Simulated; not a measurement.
What does the program print for the nuclei with this input?

The cell is a COD entry, its atoms then relaxed with PBE in this cell.

```yaml
crystal:
  lattice:
    - [5.9927, 0.0, 0.0]
    - [0.0, 5.9927, 0.0]
    - [0.0, 0.0, 8.4266]
  atoms:
    - { symbol: Ti, position: [0.5, 0.2385173398, 0.0] }
    - { symbol: Ti, position: [0.7614826602, 0.5, 0.75] }
    - { symbol: Ti, position: [0.5, 0.7614826602, 0.5] }
    - { symbol: Ti, position: [0.2385173398, 0.5, 0.25] }
    - { symbol: Zn, position: [0.2446740043, 0.0, 0.25] }
    - { symbol: Zn, position: [0.0, 0.2446740043, 0.0] }
    - { symbol: Zn, position: [0.7553259957, 0.0, 0.75] }
    - { symbol: Zn, position: [0.0, 0.7553259957, 0.5] }
    - { symbol: Zn, position: [0.2528956072, 0.2528956072, 0.625] }
    - { symbol: Zn, position: [0.7471043928, 0.2528956072, 0.375] }
    - { symbol: Zn, position: [0.7471043928, 0.7471043928, 0.125] }
    - { symbol: Zn, position: [0.2528956072, 0.7471043928, 0.875] }
    - { symbol: O, position: [0.2647416778, 0.0240823489, -0.0003304632] }
    - { symbol: O, position: [0.9759176511, 0.2647416778, 0.7496695368] }
    - { symbol: O, position: [0.7352583222, 0.9759176511, 0.4996695368] }
    - { symbol: O, position: [0.0240823489, 0.7352583222, 0.2496695368] }
    - { symbol: O, position: [0.2647416778, 0.9759176511, 0.5003304632] }
    - { symbol: O, position: [0.9759176511, 0.7352583222, 0.7503304632] }
    - { symbol: O, position: [0.7352583222, 0.0240823489, 1.0003304632] }
    - { symbol: O, position: [0.0240823489, 0.2647416778, 0.2503304632] }
    - { symbol: O, position: [0.2657461131, 0.4861547685, 0.0175010523] }
    - { symbol: O, position: [0.5138452315, 0.2657461131, 0.7675010523] }
    - { symbol: O, position: [0.7342538869, 0.5138452315, 0.5175010523] }
    - { symbol: O, position: [0.4861547685, 0.7342538869, 0.2675010523] }
    - { symbol: O, position: [0.2657461131, 0.5138452315, 0.4824989477] }
    - { symbol: O, position: [0.5138452315, 0.7342538869, 0.7324989477] }
    - { symbol: O, position: [0.7342538869, 0.4861547685, 0.9824989477] }
    - { symbol: O, position: [0.4861547685, 0.2657461131, 0.2324989477] }
kpoints:
  mp_grid: { grid: [4, 4, 3] }
scf:
  occupations: { method: fermi_dirac, width: 0.02 }
hamiltonian:
  xc: r2scan
  pseudopotentials: { kind: paw }
output:
  forces: true
  stress: true
  populations: true
  efg:
    quadrupole_moments_barn: { Ti: 0.247, Zn: 0.122, O: -0.02558 }
    contact_densities: true
  write_density: true
  write_potential: true
  elf: true
  volumetric_format: npy
```

```sh
dft run input.yaml --threads 1 --pin off --max-ram 3072MiB --backend cpu --events-out ev --progress --plain --runs-dir out
```

Of the output, the block on the nuclei alone is shown; the set-up, the SCF iterations, energies, forces and stress are cut. One atom of each set with nearly equal values is shown.

```
--- PAW observables at the nuclei: V_zz in 10²¹ V/m², potentials from the cell's mean, atoms counted from 1 ---
  atom   1  Ti V_zz =    -0.393150   η = 0.5894   by run symmetry: allowed   C_q = -2.3481 MHz
            electrostatic potential = -2526.504085 V   contact ρ = 56730.327794 e/Å³
  atom   5  Zn V_zz =    -1.448392   η = 0.3948   by run symmetry: allowed   C_q = -4.2727 MHz
            electrostatic potential = -3946.557505 V   contact ρ = 166427.560684 e/Å³
  atom   9  Zn V_zz =    +0.663123   η = 0.4596   by run symmetry: allowed   C_q = +1.9562 MHz
            electrostatic potential = -3946.362688 V   contact ρ = 166432.578064 e/Å³
  atom  13  O  V_zz =    +3.108033   η = 0.4141   by run symmetry: allowed   C_q = -1.9224 MHz
            electrostatic potential = -624.922140 V   contact ρ = 2152.094421 e/Å³
  atom  21  O  V_zz =    +3.242305   η = 0.2730   by run symmetry: allowed   C_q = -2.0054 MHz
            electrostatic potential = -624.955179 V   contact ρ = 2151.858681 e/Å³
```

Hardware: 1 thread of Arm Neoverse V1 (aarch64; 8 cores open to the job, memory cap 3.0 GiB, no GPU), a shared host with a load of 0.8 a core. Wall time 3.6 min, CPU time 3.6 min, peak memory 1.3 GiB.

With these PAW files V_zz is typically within 2 to 3 % of all-electron values, but misses above 10 % occur on Zn.
